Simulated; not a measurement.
**AlGaN2: the cell at several levels of theory**

Aim: relax an ordered 4-atom cell of AlGaN2 on the wurtzite lattice (P3m1) with PBE and r2SCAN and see how far the functionals disagree on the cell. This is a trial cell built on a prototype, not taken from a measured structure, and it needn't be the compound's ground state.

The runs shown are made with an electronic-structure code. PAW datasets, plane waves, zero pressure. All values are calculated for a non-magnetic cell, which may be hypothetical.

### 1 The structure to begin with

This is the cell as the run starts from it, not yet at rest; its lengths are not the crystal's.

The symmetry is P3m1 (No. 156, trigonal); a = 2.948 Å, c = 4.814 Å in the conventional setting, 9.06 Å³ an atom. Around Al lie 4 N at 1.81 Å; around Ga lie 4 N at 1.81 Å; around N lie 3 Ga at 1.81 Å and 1 Al at 1.81 Å; around N lie 3 Al at 1.81 Å and 1 Ga at 1.81 Å.

The structure in full:

```cif
data_structure
_symmetry_space_group_name_H-M 'P3m1'
_symmetry_Int_Tables_number 156
_cell_length_a 2.9480
_cell_length_b 2.9480
_cell_length_c 4.8142
_cell_angle_alpha 90.000
_cell_angle_beta 90.000
_cell_angle_gamma 120.000
_cell_volume 36.23
loop_
_atom_site_label
_atom_site_type_symbol
_atom_site_symmetry_multiplicity
_atom_site_Wyckoff_symbol
_atom_site_fract_x
_atom_site_fract_y
_atom_site_fract_z
_atom_site_occupancy
Al1 Al 1 b 0.33333 0.66667 0.00000 1
Ga1 Ga 1 c 0.66667 0.33333 0.50000 1
N1 N 1 b 0.33333 0.66667 0.37500 1
N2 N 1 c 0.66667 0.33333 0.87500 1
```

### 2 Relaxation with PBE

input.yaml reads:

```yaml
crystal:
  lattice:
    - [2.9480425551, 0.0, 0.0]
    - [-1.4740212775, 2.5530797442, 0.0]
    - [0.0, 0.0, 4.8141534925]
  atoms:
    - { symbol: Al, position: [0.3333333333, 0.6666666667, 0.0] }
    - { symbol: Ga, position: [0.6666666667, 0.3333333333, 0.5] }
    - { symbol: "N", position: [0.3333333333, 0.6666666667, 0.375] }
    - { symbol: "N", position: [0.6666666667, 0.3333333333, 0.875] }
kpoints:
  mp_grid: { grid: [12, 12, 6] }
hamiltonian:
  xc: pbe
scf:
  occupations: { method: fermi_dirac, width: 0.02 }
relax:
  f_tol: 0.005
  cell: {}
```

The run is started by

```
dft run input.yaml --threads 2 --pin off --max-ram 2211MiB --backend cpu --events-out ev --progress --plain --runs-dir out
```

What it wrote:

```text
Warning: RAYON_NUM_THREADS=2 ignored (pool sized by the plan → 2); use --threads N
Engine: dft, aarch64-unknown-linux-gnu
Pseudopotentials: kind: paw
Pseudopotential: Al, paw, valence charge 3, recommended cutoff 420 eV (normal), Al.paw
Pseudopotential: Ga, paw, valence charge 13, recommended cutoff 420 eV (normal), Ga.paw
Pseudopotential: N, paw, valence charge 5, recommended cutoff 420 eV (normal), N.paw
Functional definition: PBE
  parameter kappa = 0.804
  parameter beta = 0.06672455060314922
  exchange = pbe_x(kappa = kappa, mu = beta*pi^2/3)
  correlation = pbe_c(beta = beta)
Crystal: 4 atoms, lattice volume = 36.234 Å³
Basis set: ecut = 420 eV, 701 PW (Γ), exchange–correlation on 40×40×72 points (8 copies of the dense FFT grid, shifted against one another)
Bands: 17, of which v1, the nominal top of the filled ones, is band 13 counted from 1 (12 counted from 0)
Symmetry: 6 space group operations
Space group: P3m1 (ITA 156), of the structure as read, at distance tolerance 3.3e-5 Å
k-points: 100 of 864 (time reversal used)
Non-local potential: Al, projectors of the file, l = 0: 2, l = 1: 2, l = 2: 1
Non-local potential: Ga, projectors of the file, l = 0: 2, l = 1: 2, l = 2: 3, l = 3: 1
Non-local potential: N, projectors of the file, l = 0: 2, l = 1: 2, l = 2: 1
PAW form: soft (Blöchl's): semilocal exchange-correlation on the pseudo side does not see the compensation charge
PAW one-centre angular grid: Al, 110 points (default); XC on 64 Gauss nodes
PAW one-centre angular grid: Ga, 590 points (default); XC on 64 Gauss nodes
PAW one-centre angular grid: N, 110 points (default); XC on 64 Gauss nodes
Initial density: superposition of atomic densities (neutral atoms: chi_scale 0, normalization atom), corrected by the library's trained network
Initial wavefunctions: pseudopotential atomic-orbital guess
Functional: x = pbe(κ = 0.804, μ = 0.2195149727645171), c = pbe(β = 0.06672455060314922)
SCF iter   1: F=—  HF=-5090.712043 eV  |F-HF|=—  |Δ(HF+E_count)|=         —  Δρ=3.06e-3  dr2=7.42e-3  ethr=1.77e-3  ⟨swp⟩=6.2  Hψ=9356  notcnv=0
preconditioner: auto → none  [insulator: Δε(μ)=4.278 eV  Ē_g=17.096 eV  σ=0.020 eV  W_gap=1.00  n_scr=8 (ndim 8)  ℏωp=31.5 eV  f_vac=0.000  D(μ)=0.00/eV (n_scr^D=0)  ε∞_Penn≈4.4]
SCF iter   2: F=—  HF=-5090.709999 eV  |F-HF|=—  |Δ(HF+E_count)|=   2.04e-3  Δρ=1.33e-3  dr2=9.24e-4  ethr=2.85e-5  ⟨swp⟩=2.6  Hψ=3756  notcnv=0
SCF iter   3: F=—  HF=-5090.709805 eV  |F-HF|=—  |Δ(HF+E_count)|=   1.94e-4  Δρ=4.43e-4  dr2=6.92e-5  ethr=3.55e-6  ⟨swp⟩=2.0  Hψ=3251  notcnv=0
SCF iter   4: F=—  HF=-5090.709598 eV  |F-HF|=—  |Δ(HF+E_count)|=   2.07e-4  Δρ=2.09e-4  dr2=6.16e-6  ethr=2.66e-7  ⟨swp⟩=2.0  Hψ=2981  notcnv=0
SCF iter   5: F=—  HF=-5090.709600 eV  |F-HF|=—  |Δ(HF+E_count)|=   1.75e-6  Δρ=4.93e-5  dr2=3.92e-7  ethr=2.37e-8  ⟨swp⟩=2.3  Hψ=2915  notcnv=0
SCF iter   6: F=-5090.709600 eV  HF=-5090.709600 eV  |F-HF|=1.62e-8  |Δ(HF+E_count)|=   1.77e-7  Δρ=6.85e-6  dr2=2.63e-8  ethr=3.85e-10  ⟨swp⟩=4.1  Hψ=6018  notcnv=0
SCF 1 converged in 6 iterations: F = -5090.709600 eV  dr2 = 2.63e-8
relax step   1: F+E_penalty+E_count = -5090.70959999 eV  Δ(F+E_penalty+E_count) = +0.000e0 eV  max|allowed force component| = 1.796e0 eV/Å  Δτ_max = 0.0000 Å  P = +61.231 GPa  Ω = 36.234 Å³  (6 SCF iters, dr2 threshold 1.00e-7 eV, accepted)
Crystal: 4 atoms, lattice volume = 40.089 Å³
Basis set: ecut = 420 eV, 785 PW (Γ), exchange–correlation on 40×40×72 points (8 copies of the dense FFT grid, shifted against one another)
Initial density: handed on by an earlier stage of this run
Initial wavefunctions: those handed on with the density
iter 1 solved again at ethr=1.20e-3 eV; its pass at ethr=3.10e-3 eV (dr2=3.13e-1 eV) is discarded
SCF iter   1: F=—  HF=-5091.847839 eV  |F-HF|=—  |Δ(HF+E_count)|=         —  Δρ=2.70e-2  dr2=3.16e-1  ethr=1.20e-3  ⟨swp⟩=1.0  Hψ=11437  notcnv=0
preconditioner: auto → none  [insulator: Δε(μ)=3.367 eV  Ē_g=16.237 eV  σ=0.020 eV  W_gap=1.00  n_scr=10 (ndim 8)  ℏωp=29.9 eV  f_vac=0.000  D(μ)=0.00/eV (n_scr^D=0)  ε∞_Penn≈4.4]
SCF iter   2: F=—  HF=-5091.758427 eV  |F-HF|=—  |Δ(HF+E_count)|=   8.94e-2  Δρ=4.75e-3  dr2=1.12e-2  ethr=1.20e-3  ⟨swp⟩=2.0  Hψ=2694  notcnv=0
SCF iter   3: F=—  HF=-5091.756974 eV  |F-HF|=—  |Δ(HF+E_count)|=   1.45e-3  Δρ=1.65e-3  dr2=8.09e-4  ethr=4.31e-5  ⟨swp⟩=2.0  Hψ=2913  notcnv=0
SCF iter   4: F=—  HF=-5091.757167 eV  |F-HF|=—  |Δ(HF+E_count)|=   1.94e-4  Δρ=5.64e-4  dr2=2.77e-4  ethr=3.11e-6  ⟨swp⟩=2.0  Hψ=3212  notcnv=0
SCF iter   5: F=—  HF=-5091.756991 eV  |F-HF|=—  |Δ(HF+E_count)|=   1.76e-4  Δρ=8.00e-5  dr2=1.95e-6  ethr=1.07e-6  ⟨swp⟩=2.1  Hψ=2687  notcnv=0
SCF iter   6: F=-5091.756992 eV  HF=-5091.756992 eV  |F-HF|=9.20e-8  |Δ(HF+E_count)|=   5.16e-7  Δρ=3.08e-5  dr2=1.87e-7  ethr=1.54e-9  ⟨swp⟩=5.0  Hψ=7242  notcnv=0
SCF 2 converged in 6 iterations: F = -5091.756992 eV  dr2 = 1.87e-7
relax step   2: F+E_penalty+E_count = -5091.75699168 eV  Δ(F+E_penalty+E_count) = -1.047e0 eV  max|allowed force component| = 6.600e-1 eV/Å  Δτ_max = 0.0273 Å  P = +25.136 GPa  Ω = 40.089 Å³  energy of the carried Pulay correction = -1.289e-2 eV  (6 SCF iters, dr2 threshold 4.00e-7 eV, accepted)
Crystal: 4 atoms, lattice volume = 43.296 Å³
Basis set: ecut = 420 eV, 845 PW (Γ), exchange–correlation on 40×40×72 points (8 copies of the dense FFT grid, shifted against one another)
iter 1 solved again at ethr=6.07e-4 eV; its pass at ethr=3.10e-3 eV (dr2=1.58e-1 eV) is discarded
SCF iter   1: F=—  HF=-5092.092324 eV  |F-HF|=—  |Δ(HF+E_count)|=         —  Δρ=1.82e-2  dr2=1.60e-1  ethr=6.07e-4  ⟨swp⟩=1.0  Hψ=11251  notcnv=0
preconditioner: auto → none  [insulator: Δε(μ)=2.821 eV  Ē_g=15.663 eV  σ=0.020 eV  W_gap=1.00  n_scr=10 (ndim 8)  ℏωp=28.8 eV  f_vac=0.000  D(μ)=0.00/eV (n_scr^D=0)  ε∞_Penn≈4.4]
SCF iter   2: F=—  HF=-5092.048162 eV  |F-HF|=—  |Δ(HF+E_count)|=   4.42e-2  Δρ=3.28e-3  dr2=5.83e-3  ethr=6.07e-4  ⟨swp⟩=2.0  Hψ=2693  notcnv=0
SCF iter   3: F=—  HF=-5092.047181 eV  |F-HF|=—  |Δ(HF+E_count)|=   9.81e-4  Δρ=1.28e-3  dr2=5.03e-4  ethr=2.24e-5  ⟨swp⟩=2.0  Hψ=3356  notcnv=0
SCF iter   4: F=—  HF=-5092.047109 eV  |F-HF|=—  |Δ(HF+E_count)|=   7.19e-5  Δρ=5.21e-4  dr2=7.72e-5  ethr=1.93e-6  ⟨swp⟩=2.0  Hψ=3389  notcnv=0
SCF iter   5: F=—  HF=-5092.047111 eV  |F-HF|=—  |Δ(HF+E_count)|=   1.19e-6  Δρ=8.26e-5  dr2=2.74e-6  ethr=2.97e-7  ⟨swp⟩=2.9  Hψ=3140  notcnv=0
SCF iter   6: F=-5092.047112 eV  HF=-5092.047112 eV  |F-HF|=9.97e-8  |Δ(HF+E_count)|=   9.75e-7  Δρ=2.33e-5  dr2=2.94e-7  ethr=1.54e-9  ⟨swp⟩=5.0  Hψ=7250  notcnv=0
SCF 3 converged in 6 iterations: F = -5092.047112 eV  dr2 = 2.94e-7
relax step   3: F+E_penalty+E_count = -5092.04711151 eV  Δ(F+E_penalty+E_count) = -2.901e-1 eV  max|allowed force component| = 1.635e-1 eV/Å  Δτ_max = 0.0143 Å  P = +5.110 GPa  Ω = 43.296 Å³  energy of the carried Pulay correction = -2.267e-2 eV  (6 SCF iters, dr2 threshold 4.00e-7 eV, accepted)
[... from here on, the SCF cycles and remarks between the steps are left out ...]
relax step   4: F+E_penalty+E_count = -5092.06117181 eV  Δ(F+E_penalty+E_count) = -1.406e-2 eV  max|allowed force component| = 5.026e-2 eV/Å  Δτ_max = 0.0041 Å  P = +0.607 GPa  Ω = 44.201 Å³  energy of the carried Pulay correction = -2.529e-2 eV  (6 SCF iters, dr2 threshold 4.00e-7 eV, accepted)
relax step   5: F+E_penalty+E_count = -5092.06109477 eV  Δ(F+E_penalty+E_count) = +7.704e-5 eV  max|allowed force component| = 3.994e-2 eV/Å  Δτ_max = 0.0041 Å  P = +0.047 GPa  Ω = 44.320 Å³  energy of the carried Pulay correction = -2.563e-2 eV  (6 SCF iters, dr2 threshold 4.00e-7 eV, accepted)
relax step   6: F+E_penalty+E_count = -5092.06109517 eV  Δ(F+E_penalty+E_count) = -3.956e-7 eV  max|allowed force component| = 1.819e-2 eV/Å  Δτ_max = 0.0029 Å  P = -0.054 GPa  Ω = 44.343 Å³  energy of the carried Pulay correction = -2.569e-2 eV  (6 SCF iters, dr2 threshold 9.97e-8 eV, accepted)
relax step   7: F+E_penalty+E_count = -5092.06114613 eV  Δ(F+E_penalty+E_count) = -5.097e-5 eV  max|allowed force component| = 7.254e-3 eV/Å  Δτ_max = 0.0009 Å  P = +0.008 GPa  Ω = 44.329 Å³  energy of the carried Pulay correction = -2.565e-2 eV  (6 SCF iters, dr2 threshold 2.26e-8 eV, accepted)
relax step   8: F+E_penalty+E_count = -5092.06114661 eV  Δ(F+E_penalty+E_count) = -4.723e-7 eV  max|allowed force component| = 3.979e-4 eV/Å  Δτ_max = 0.0004 Å  P = +0.001 GPa  Ω = 44.331 Å³  energy of the carried Pulay correction = -2.566e-2 eV  (6 SCF iters, dr2 threshold 3.29e-9 eV, accepted)
relax step   9: F+E_penalty+E_count = -5092.13241178 eV  Δ(F+E_penalty+E_count) = -7.127e-2 eV  max|allowed force component| = 1.518e-3 eV/Å  Δτ_max = 0.0000 Å  P = +2.059 GPa  Ω = 44.331 Å³  stress off target by 2.11e0 GPa  SCF on the basis re-selected at this cell (its energy is not comparable with the rows above)  (7 SCF iters)
relax step  10: F+E_penalty+E_count = -5092.13404479 eV  Δ(F+E_penalty+E_count) = -1.633e-3 eV  max|allowed force component| = 1.898e-3 eV/Å  Δτ_max = 0.0003 Å  P = +0.152 GPa  Ω = 44.780 Å³  energy of the carried Pulay correction = -1.448e-3 eV  (6 SCF iters, dr2 threshold 4.00e-7 eV, accepted)
relax step  11: F+E_penalty+E_count = -5092.13393298 eV  Δ(F+E_penalty+E_count) = +1.118e-4 eV  max|allowed force component| = 2.343e-4 eV/Å  Δτ_max = 0.0001 Å  P = -0.007 GPa  Ω = 44.819 Å³  energy of the carried Pulay correction = -1.578e-3 eV  (6 SCF iters, dr2 threshold 6.03e-8 eV, accepted)
iter 1 solved again at ethr=5.01e-8 eV; its pass at ethr=3.10e-3 eV (dr2=1.30e-5 eV) is discarded
SCF iter   1: F=—  HF=-5092.135192 eV  |F-HF|=—  |Δ(HF+E_count)|=         —  Δρ=3.01e-4  dr2=1.14e-6  ethr=5.01e-8  ⟨swp⟩=3.0  Hψ=13646  notcnv=0
preconditioner: auto → none  [insulator: Δε(μ)=2.688 eV  Ē_g=15.455 eV  σ=0.020 eV  W_gap=1.00  n_scr=10 (ndim 8)  ℏωp=28.3 eV  f_vac=0.000  D(μ)=0.00/eV (n_scr^D=0)  ε∞_Penn≈4.3]
SCF iter   2: F=—  HF=-5092.135385 eV  |F-HF|=—  |Δ(HF+E_count)|=   1.93e-4  Δρ=1.50e-4  dr2=2.78e-7  ethr=4.39e-9  ⟨swp⟩=2.0  Hψ=2946  notcnv=0
SCF iter   3: F=—  HF=-5092.135469 eV  |F-HF|=—  |Δ(HF+E_count)|=   8.46e-5  Δρ=2.44e-5  dr2=3.34e-8  ethr=1.07e-9  ⟨swp⟩=2.0  Hψ=2328  notcnv=0
SCF iter   4: F=—  HF=-5092.135472 eV  |F-HF|=—  |Δ(HF+E_count)|=   2.13e-6  Δρ=2.45e-6  dr2=1.68e-9  ethr=1.28e-10  ⟨swp⟩=2.0  Hψ=2863  notcnv=0
SCF iter   5: F=—  HF=-5092.135472 eV  |F-HF|=—  |Δ(HF+E_count)|=   1.04e-8  Δρ=7.46e-7  dr2=1.41e-10  ethr=6.45e-12  ⟨swp⟩=2.0  Hψ=2829  notcnv=0
SCF iter   6: F=-5092.135472 eV  HF=-5092.135472 eV  |F-HF|=9.09e-13  |Δ(HF+E_count)|=  2.67e-10  Δρ=1.22e-7  dr2=5.82e-12  ethr=1.00e-12  ⟨swp⟩=4.0  Hψ=6000  notcnv=0
SCF 12 converged in 6 iterations: F = -5092.135472 eV  dr2 = 5.82e-12
relax step  12: F+E_penalty+E_count = -5092.13547160 eV  Δ(F+E_penalty+E_count) = -1.539e-3 eV  max|allowed force component| = 2.081e-4 eV/Å  Δτ_max = 0.0000 Å  P = +0.003 GPa  Ω = 44.819 Å³  stress off target by 8.09e-3 GPa  SCF on the basis re-selected at this cell (its energy is not comparable with the rows above)  (6 SCF iters)
basis re-selected at this cell: Δ(F+E_penalty+E_count) = -1.539e-3 eV, ΔP = +0.010 GPa vs the last step (what re-selecting the basis moved, of the pressure what is left beyond the Pulay correction that the steps carried, after the strain that the cell walked since its last selection, with what the two solves' SCF thresholds leave and, on support functions, any second-order correction that the steps lacked; it is no measure of the basis error at this ecutwfc). This SCF's stress stands 8.09e-3 GPa from its target on what of the cell is left free (relax.cell.stress_tol is 5.00e-2 GPa) and its largest allowed force component is 2.08e-4 eV/Å (relax.f_tol is 5.00e-3 eV/Å): within both
SCF converged after 6 iterations
Free energy (F): -5092.135472 eV
Harris-Foulkes:  -5092.135472 eV  (|F-HF|=9.09e-13)
Internal energy: -5092.135472 eV  (E = F + TS)
E sigma→0 (E₀):  -5092.135472 eV
Fermi energy:    9.562325 eV
--- Per-component energies (eV) ---
  E_band       = -5.215751
  E_kinetic    = 404.590824
  E_local      = -2577.890575  (includes V_loc(G=0)·N_el)
  E_nonlocal   = 529.568675
  E_hartree    = 1170.250324
  E_xc         = -230.017015
  E_vxc        = -241.305470  (∫ρ·V_xc dr)
  E_paw        = -2715.417510  (= ΣΔE_a)
  E_vpaw       = -460.680003  (= ΣTr[D̂ρ^β])
  E_aug_tail   = 0.000107  (compensation charges beyond the density's cutoff)
  E_ewald      = -1673.220302
  E_smearing   = -0.000000  (= −TS)
  E_closure    = 0.000000  (closes the sum)
  Σ components = -5092.135472   (vs F -5092.135472, Δ=0.00e0)
--- Forces (eV/Å), atoms counted from 1 ---
  atom   1  Al     0.00000000     0.00000000    -0.00020123
  atom   2  Ga    -0.00000000    -0.00000000     0.00014763
  atom   3  N      0.00000000     0.00000000    -0.00009563
  atom   4  N     -0.00000000    -0.00000000     0.00017654
  max |Σ_I F_I| component: 2.73e-5 eV/Å
--- Stress (GPa, compression-positive) ---
        0.000023       0.000000       0.000000
        0.000000       0.000023      -0.000000
        0.000000      -0.000000       0.008092
  P = ⅓ Tr σ = 0.0027 GPa (0.027 kbar)
--- Relaxed structure (10 steps of the walk, 10 accepted, 2 SCFs on fresh bases) ---
  F+E_penalty+E_count = -5092.13547160 eV   max|allowed force component| = 2.081e-4 eV/Å   (the final SCF, on the basis selected at the relaxed cell)
  cell:  # Å, volume = 44.8187 Å³
    - [3.1722372436198105, -3.1062859946503784e-11, -1.4870319739394158e-33]
    - [-1.5861186217830041, 2.7472380398214122, 5.4984973984944214e-33]
    - [-2.4283232133444266e-33, 8.96611648004096e-33, 5.142777229082972]
  atoms:
    - { symbol: Al, position: [0.33333333333333326, 0.6666666666666667, -0.0026904188937864003] }
    - { symbol: Ga, position: [0.6666666666666667, 0.33333333333333337, 0.49933330648867846] }
    - { symbol: N, position: [0.33333333333333326, 0.6666666666666667, 0.36843402415360954] }
    - { symbol: N, position: [0.6666666666666667, 0.33333333333333337, 0.8849230882514981] }
```

Wall time 68 s (2 threads of Arm Neoverse N1, shared host); peak memory 0.39 GiB.

The steps:

```
step  energy change (meV/atom)  largest force (eV/Å)  pressure (GPa)  volume (Å³/atom)
   1                       0.0                1.7959           61.23             9.059
   2                    -261.8                0.6600           25.14            10.022
   3                    -334.4                0.1635            5.11            10.824
   4                    -337.9                0.0503            0.61            11.050
   5                    -337.9                0.0399            0.05            11.080
   6                    -337.9                0.0182           -0.05            11.086
   7                    -337.9                0.0073            0.01            11.082
   8                    -337.9                0.0004            0.00            11.083
   9                    -355.7                0.0015            2.06            11.083
  10                    -356.1                0.0019            0.15            11.195
  11                    -356.1                0.0002           -0.01            11.205
  12                    -356.5                0.0002            0.00            11.205
```

Steps 9, 12 solve the same cell on a plane-wave basis chosen anew, so the energy can jump there without a move.

The table lists every geometry solved, with passes on a fresh basis, whose energies don't compare exactly with the rows above.

```
                       before   after    change
                a (Å)   2.948   3.172   +7.60 %
                c (Å)   4.814   5.143   +6.83 %
     volume (Å³/atom)   9.059  11.205  +23.69 %
shortest distance (Å)   1.805   1.909   +5.72 %
          space group    P3m1    P3m1      same
```

(Continued in part 2 of 2.)
